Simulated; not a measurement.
# Migration: Be started in the widest void in zincblende SiGe, 65 atoms, charge +2

These are results of DFT, PBEsol, PAW, plane waves, not measurements.

Command:

```sh
dft run in.yaml --threads 8 --pin off --max-ram 118750MiB --runs-dir r --events-out ev --progress --plain --backend cuda --devices 0, --max-vram 170GiB
```

The input less its lattice and atoms:

```yaml
crystal:
  symmetry: { detect: false }
kpoints:
  mp_grid: { grid: [1, 1, 1], shift: [0.25, 0.25, 0.25] }
hamiltonian:
  xc: pbesol
total_charge: 2
scf:
  occupations: { method: fermi_dirac, width: 0.01 }
neb:
  images: 5
  f_tol: 0.06
  max_iterations: 90
  relax_end_points: true
```

First end, relaxed:

```xyz
65
Lattice="11.0795 0.0000 0.0000 0.0000 11.0795 0.0000 0.0000 0.0000 11.0795" Properties=species:S:1:pos:R:3 pbc="T T T"
Si    0.0003    0.0049    0.0054
Si   11.0738   11.0742    5.5298
Si    0.0095    5.5446   11.0730
Si   11.0772    5.5382    5.5454
Si    5.5442    0.0086   11.0732
Si    5.5351   11.0782    5.5453
Si    5.5449    5.5482    0.0187
Si    5.5366    5.5362    5.5194
Si    2.7618    2.7619    0.0030
Si    2.7163    2.7204    5.4930
Si    2.7386    8.3560    0.0484
Si    2.7621    8.3135    5.5304
Si    8.3498    2.7449    0.0463
Si    8.3134    2.7624    5.5304
Si    8.3254    8.3252    0.0129
Si    8.3456    8.3492    5.5205
Si    2.7605   11.0762    2.7664
Si    2.7766   11.0769    8.3076
Si    2.7772    5.5377    2.7660
Si    2.7578    5.5396    8.3073
Si    8.3139    0.0011    2.7738
Si    8.3055    0.0090    8.3130
Si    8.3061    5.5447    2.7769
Si    8.3341    5.5444    8.3138
Si   11.0753    2.7612    2.7649
Si   11.0766    2.7779    8.3077
Si   11.0783    8.3162    2.7748
Si    0.0091    8.3052    8.3128
Si    5.5358    2.7779    2.7667
Si    5.5381    2.7547    8.3052
Si    5.5439    8.3050    2.7764
Si    5.5433    8.3329    8.3162
Ge    1.3845    1.3846    1.3878
Ge    1.3693    1.3701    6.9394
Ge    1.3804    6.9227    1.3993
Ge    1.3876    6.9348    6.9125
Ge    6.9206    1.3833    1.3980
Ge    6.9351    1.3859    6.9114
Ge    6.9466    6.9459    1.3893
Ge    6.9450    6.9442    6.9022
Ge    4.1434    4.1446    1.3774
Ge    4.1220    4.1209    6.8857
Ge    4.1788    9.7095    1.3978
Ge    4.1422    9.6907    6.9123
Ge    9.7086    4.1799    1.3962
Ge    9.6918    4.1430    6.9114
Ge    9.7060    9.7079    1.3970
Ge    9.7059    9.7057    6.9476
Ge    4.1658    1.3754    4.1429
Ge    4.1442    1.3874    9.7036
Ge    4.1437    6.9358    4.1539
Ge    4.1231    6.9613    9.7258
Ge    9.6972    1.3843    4.1533
Ge    9.7027    1.3873    9.6930
Ge    9.7015    6.9245    4.1575
Ge    9.7015    6.9453    9.7135
Ge    1.3725    4.1690    4.1412
Ge    1.3886    4.1446    9.7032
Ge    1.3838    9.6978    4.1539
Ge    1.3821    9.7073    9.6929
Ge    6.9358    4.1438    4.1533
Ge    6.9553    4.1277    9.7185
Ge    6.9212    9.7041    4.1562
Ge    6.9457    9.7014    9.7138
Be    5.5401    5.5536    8.3508
```

The last end differs by the jump below and was relaxed too.

Atom 65 (Be) jumps. The converged band:

```csv
image,path length (Å),energy (eV),x of the mover (Å),y (Å),z (Å)
0,0.00,0.000,5.540,5.554,8.351
1,0.36,0.006,5.748,5.757,8.541
2,0.73,0.008,5.960,5.966,8.745
3,1.12,-0.003,6.185,6.189,8.965
4,1.51,-0.021,6.409,6.412,9.186
5,1.90,-0.040,6.632,6.635,9.407
6,2.29,-0.053,6.853,6.855,9.624
```

Highest image (2):

```
Si Ge Be
1.0
    11.07950    0.00000    0.00000
     0.00000   11.07950    0.00000
     0.00000    0.00000   11.07950
Si Ge Be
32 32 1
Direct
  0.00025 0.00045 0.00089
  0.00042 0.00052 0.49972
  0.00107 0.50083 0.99985
  0.99945 0.49961 0.50013
  0.50073 0.00116 0.99986
  0.49945 0.99959 0.50014
  0.50031 0.50047 0.00368
  0.49816 0.49824 0.49749
  0.24839 0.24849 0.99853
  0.24856 0.24876 0.49880
  0.24865 0.75570 0.00578
  0.24840 0.74862 0.49842
  0.75544 0.24892 0.00572
  0.74853 0.24850 0.49843
  0.75119 0.75128 0.00117
  0.75534 0.75555 0.49912
  0.24972 0.00057 0.25049
  0.25009 0.99952 0.74957
  0.25009 0.49959 0.24949
  0.24765 0.49825 0.74815
  0.75081 0.00035 0.25042
  0.74993 0.00117 0.75077
  0.74994 0.50084 0.25110
  0.75360 0.50035 0.75031
  0.00045 0.24980 0.25047
  0.99941 0.25020 0.74958
  0.00020 0.75094 0.25045
  0.00107 0.74997 0.75076
  0.49945 0.25021 0.24951
  0.49816 0.24766 0.74813
  0.50073 0.75001 0.25109
  0.50025 0.75373 0.75037
  0.12508 0.12517 0.12562
  0.12496 0.12508 0.62543
  0.12513 0.62541 0.12603
  0.12409 0.62539 0.62446
  0.62528 0.12530 0.12601
  0.62532 0.12415 0.62446
  0.62708 0.62716 0.12594
  0.62650 0.62653 0.61848
  0.37220 0.37232 0.12416
  0.37452 0.37457 0.62439
  0.37804 0.87761 0.12751
  0.37219 0.87427 0.62226
  0.87751 0.37814 0.12748
  0.87420 0.37231 0.62225
  0.87603 0.87616 0.12611
  0.87747 0.87755 0.62805
  0.37524 0.12520 0.37513
  0.37444 0.12419 0.87529
  0.37443 0.62540 0.37405
  0.36801 0.62703 0.87677
  0.87558 0.12518 0.37510
  0.87578 0.12544 0.87546
  0.87574 0.62552 0.37546
  0.87586 0.62710 0.87701
  0.12502 0.37541 0.37508
  0.12412 0.37455 0.87528
  0.12509 0.87569 0.37510
  0.12521 0.87599 0.87543
  0.62532 0.37453 0.37404
  0.62682 0.36827 0.87659
  0.62534 0.87592 0.37541
  0.62704 0.87598 0.87703
  0.53796 0.53847 0.78928
```

Question: What are the barriers forward and back?

Answer: 0.008 eV forward and 0.062 eV back, at the single k point (¼, ¼, ¼) without its symmetry partners and without charge corrections. The two differ because the ends are different sites or relaxed into different distortions; from the lower end the barrier is the larger one. The one k point singles out an axis, so the ends can be distorted along it and jumps that symmetry makes equal can differ. The highest image climbed; that it is a first-order saddle isn't proved.

Time: 26 s of wall time on one NVIDIA GB200 with 8 processor threads, on a host shared with other runs; peak host memory 2.8 GiB.
